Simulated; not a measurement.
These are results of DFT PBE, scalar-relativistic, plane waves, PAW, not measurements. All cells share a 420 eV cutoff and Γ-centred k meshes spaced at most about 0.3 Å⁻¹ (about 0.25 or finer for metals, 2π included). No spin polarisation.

All energies are static (0 K, no zero-point motion).

Compare these two cells of GaMo, each relaxed at this level.

A.

```
CELL_PARAMETERS angstrom
5.00696 0.00000 0.00000
0.00000 5.00696 0.00000
0.00000 0.00000 5.00696
ATOMIC_POSITIONS crystal
Ga 0.84886 0.65114 0.34886
Ga 0.65114 0.34886 0.84886
Ga 0.34886 0.84886 0.65114
Ga 0.15114 0.15114 0.15114
Mo 0.14193 0.35807 0.64193
Mo 0.35807 0.64193 0.14193
Mo 0.64193 0.14193 0.35807
Mo 0.85807 0.85807 0.85807
```

B.

```
CELL_PARAMETERS angstrom
3.12064 0.00000 0.00000
0.00000 3.12064 0.00000
0.00000 0.00000 3.12064
ATOMIC_POSITIONS crystal
Ga 0.00000 0.00000 0.00000
Mo 0.50000 0.50000 0.50000
```

Question: Which is lower in energy, and by how much?

Answer: A is lower, by 115 meV/atom. A has the FeSi (B20) type, space group P2_13 (No. 198), 15.7 Å³/atom and no gap on its mesh; B has the caesium chloride type, space group Pm-3m (No. 221), 15.2 Å³/atom and no gap. Counting all near atoms (those within 1.25 times the shortest distance at each site; a plus sign parts nearer from farther groups), A has Ga 7+6, Mo 7+6 and B has Ga 8+6, Mo 8+6. The lower one is the more open, so pressure narrows the difference. Even the lower one lies +0.07 eV/atom against the reference forms of the elements (uncorrected), so neither is stable at this level. Both come from invented guesses. The lowest form computed isn't among them: it has space group P4/nmm (No. 129), 15.6 Å³/atom and lies 138 meV/atom below the best shown.

Cells relaxed within their symmetry can be saddle points. Some types were kept out of the candidates beforehand, so the set may lack a known form.
